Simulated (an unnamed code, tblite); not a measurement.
# ZnCd$_{2}$O$_{3}$ with GFN2-xTB from a Python script

These are simulated results from tblite 0.8.0, not measurements. The cell was built from a prototype and was relaxed with r2SCAN in plane waves (unnamed code). It may be hypothetical. All runs are without spin polarisation.

Space group I4/mmm (No. 139), tetragonal; conventional cell a = 3.263 Å, c = 13.565 Å, 12.04 Å³ an atom. Cd is surrounded by 6 O at 2.23–2.43 Å; O is surrounded by 1 Zn at 2.12 Å and 5 Cd at 2.31–2.43 Å; O is surrounded by 2 Cd at 2.23 Å and 4 Zn at 2.31 Å; Zn is surrounded by 6 O at 2.12–2.31 Å.

tblite solves periodic systems at the zone centre alone, so the script builds a cluster of 3×3×1 conventional cells (108 atoms), which folds in a coarse mesh of k points.

The script, run.py:

```python
import json
from ase import Atoms
from ase.build import make_supercell
from ase.units import Bohr, GPa, Hartree
from tblite.interface import Calculator

atoms = Atoms(['Cd', 'O', 'Cd', 'O', 'Zn', 'O'],
              cell=[[-1.63154453, 1.63154453, 6.78239057], [1.63154453, -1.63154453, 6.78239057], [1.63154453, 1.63154453, -6.78239057]],
              scaled_positions=[[0.835368072, 0.835368072, 0.0], [0.656406722, 0.656406722, 0.0], [0.164631928, 0.164631928, 0.0], [0.0, 0.0, 0.0], [0.5, 0.5, 0.0], [0.343593278, 0.343593278, 0.0]],
              pbc=True)
cluster = make_supercell(atoms, [[0, 3, 3], [3, 0, 3], [1, 1, 0]])
calc = Calculator('GFN2-xTB', cluster.numbers, cluster.positions / Bohr, lattice=cluster.cell[:] / Bohr, periodic=cluster.pbc)
calc.set('temperature', 0.02 / Hartree)
calc.set('max-iter', 150)
res = calc.singlepoint()
levels = res.get('orbital-energies') * Hartree
nv = round(res.get('orbital-occupations').sum() / 2)
cells = len(cluster) // len(atoms)
out = {'energy_per_cell': res.get('energy') * Hartree / cells, 'homo': levels[nv - 1], 'lumo': levels[nv],
       'stress': (-res.get('virial') * Hartree / cluster.get_volume() / GPa).tolist(), 'charges': res.get('charges')[:len(atoms)].tolist(), 'electrons': 2 * nv / cells}
json.dump(out, open('results.json', 'w'))
for key, value in out.items():
    print(key, value)
```

Command: `python run.py`.

The log:

```
------------------------------------------------------------
  cycle        total energy    energy error   density error
------------------------------------------------------------
      1     -225.2316770485  -2.2551878E+02   5.7597179E-01
      2     -245.9473023726  -2.0715625E+01   3.7489076E-01
      3     -248.0046201375  -2.0573178E+00   2.4008099E-01
      4     -253.5065900928  -5.5019700E+00   1.0446118E-01
      5     -254.9643462299  -1.4577561E+00   4.3301145E-02
      6     -254.8787348026   8.5611427E-02   4.7463463E-02
      7     -254.8142825982   6.4452204E-02   4.3956204E-02
      8     -254.9998159694  -1.8553337E-01   1.5882657E-02
      9     -254.9651404107   3.4675559E-02   1.9046884E-02
     10     -255.0524843721  -8.7343961E-02   1.1707555E-02
     11     -254.9898385697   6.2645802E-02   1.7152504E-02
     12     -255.0000019029  -1.0163333E-02   1.4076922E-02
     13     -255.0841444584  -8.4142556E-02   6.3348507E-03
     14     -255.0837709028   3.7355556E-04   5.9824298E-03
     15     -255.0745221049   9.2487979E-03   6.9069151E-03
     16     -255.0642174572   1.0304648E-02   7.5143679E-03
     17     -255.0867238098  -2.2506353E-02   4.3231917E-03
     18     -255.0900724978  -3.3486880E-03   3.7500643E-03
     19     -255.0898289402   2.4355756E-04   3.6395922E-03
     20     -255.0904322702  -6.0332998E-04   3.5210541E-03
     21     -255.0898277769   6.0449330E-04   3.6315762E-03
     22     -255.0914475873  -1.6198104E-03   3.2854624E-03
     23     -255.0928095581  -1.3619708E-03   2.9802479E-03
     24     -255.0938765852  -1.0670272E-03   2.6905787E-03
     25     -255.0956232193  -1.7466340E-03   2.0927474E-03
     26     -255.0962875920  -6.6437272E-04   1.7192781E-03
     27     -255.0965638494  -2.7625739E-04   1.5193997E-03
     28     -255.0968933775  -3.2952812E-04   1.2806226E-03
     29     -255.0970308974  -1.3751990E-04   1.0991948E-03
     30     -255.0971103097  -7.9412290E-05   9.1814386E-04
     31     -255.0971701503  -5.9840612E-05   7.3922982E-04
     32     -255.0971867241  -1.6573859E-05   6.8616967E-04
     33     -255.0971888933  -2.1692017E-06   6.8277302E-04
     34     -255.0971899957  -1.1023253E-06   6.7387830E-04
     35     -255.0972046072  -1.4611541E-05   6.1620300E-04
     36     -255.0972150839  -1.0476664E-05   5.6373589E-04
     37     -255.0972358260  -2.0742111E-05   4.7101237E-04
     38     -255.0972496265  -1.3800476E-05   3.3243954E-04
     39     -255.0972622970  -1.2670556E-05   2.4542613E-04
     40     -255.0972610848   1.2122104E-06   2.4864852E-04
     41     -255.0972722479  -1.1163113E-05   2.0205212E-04
     42     -255.0972741891  -1.9412111E-06   1.8046412E-04
     43     -255.0972761561  -1.9669164E-06   1.4187877E-04
     44     -255.0972776188  -1.4627593E-06   1.2021075E-04
     45     -255.0972770568   5.6205045E-07   1.1858950E-04
     46     -255.0972796013  -2.5445138E-06   8.6816846E-05
     47     -255.0972796051  -3.8539554E-09   8.6788723E-05
     48     -255.0972798442  -2.3907774E-07   9.4962225E-05
     49     -255.0972793239   5.2030970E-07   1.0720298E-04
     50     -255.0972794803  -1.5640208E-07   1.0419076E-04
     51     -255.0972801589  -6.7861598E-07   8.6516034E-05
     52     -255.0972803054  -1.4649478E-07   8.1112693E-05
     53     -255.0972801273   1.7813394E-07   7.8821162E-05
     54     -255.0972800186   1.0863724E-07   6.8464140E-05
     55     -255.0972807510  -7.3235512E-07   5.3230900E-05
     56     -255.0972810240  -2.7305578E-07   4.3025689E-05
     57     -255.0972810195   4.5944546E-09   4.3692747E-05
     58     -255.0972809023   1.1712294E-07   4.7971993E-05
     59     -255.0972805558   3.4656819E-07   5.0614746E-05
     60     -255.0972805554   4.1060844E-10   4.5595480E-05
     61     -255.0972811014  -5.4600261E-07   2.9458027E-05
     62     -255.0972812232  -1.2187863E-07   2.5793977E-05
     63     -255.0972812359  -1.2705755E-08   2.5432713E-05
     64     -255.0972812825  -4.6555840E-08   2.3907039E-05
     65     -255.0972812558   2.6648166E-08   2.3831979E-05
     66     -255.0972812142   4.1610548E-08   2.4753735E-05
     67     -255.0972814469  -2.3261964E-07   1.7413922E-05
------------------------------------------------------------

energy_per_cell -385.6416999565021
homo -13.196950816830004
lumo -13.19694968922347
stress [[-8.781993678733805, 5.54820369632792e-07, -1.08120942522742e-06], [5.548203697411824e-07, -8.781993678740104, -1.0810729842078839e-06], [-1.0812094252171264e-06, -1.0810729842585961e-06, -8.787655509159316]]
charges [0.5523581464583747, -0.5511921263598174, 0.5523601355385113, -0.5402222437582558, 0.5377920188875966, -0.5510341913305916]
electrons 24.0
```

The cycle table is in hartree for the whole cluster, and the lines after it are in eV (the energy for one cell). The printed stress is in GPa and positive in compression, and the pressure is its mean diagonal.

GFN2-xTB gives no gap at the points read. On the same cell, plane-wave PBE (unnamed code, 10×10×10 k points and the special points) gives no gap (an overlap of 0.24 eV at the points read) and r2SCAN a gap of 0.28 eV; on shared hosts these took about 16 and 41 core-seconds on the 6-atom cell. Semilocal gaps usually lie below measured ones.

The same script was run on cells scaled at fixed shape and fractional coordinates:

| volume (Å³/atom) | energy (meV/atom) | pressure (GPa, positive in compression) | gap (eV) |
| --- | --- | --- | --- |
| 10.59 | -44.4 | -0.25 | 0.00 |
| 11.31 | -31.7 | -5.19 | 0.00 |
| 12.04 | 0.0 | -8.78 | 0.00 |
| 12.76 | 45.9 | -11.34 | 0.00 |
| 13.48 | 101.2 | -13.12 | 0.00 |

The minimum lies beyond the smallest of these volumes.

xTB was fitted mostly to molecules, and a small cluster samples few k points, so gaps, pressures and kinks along a curve can be far from a solid's.

Spin-orbit coupling is left out.
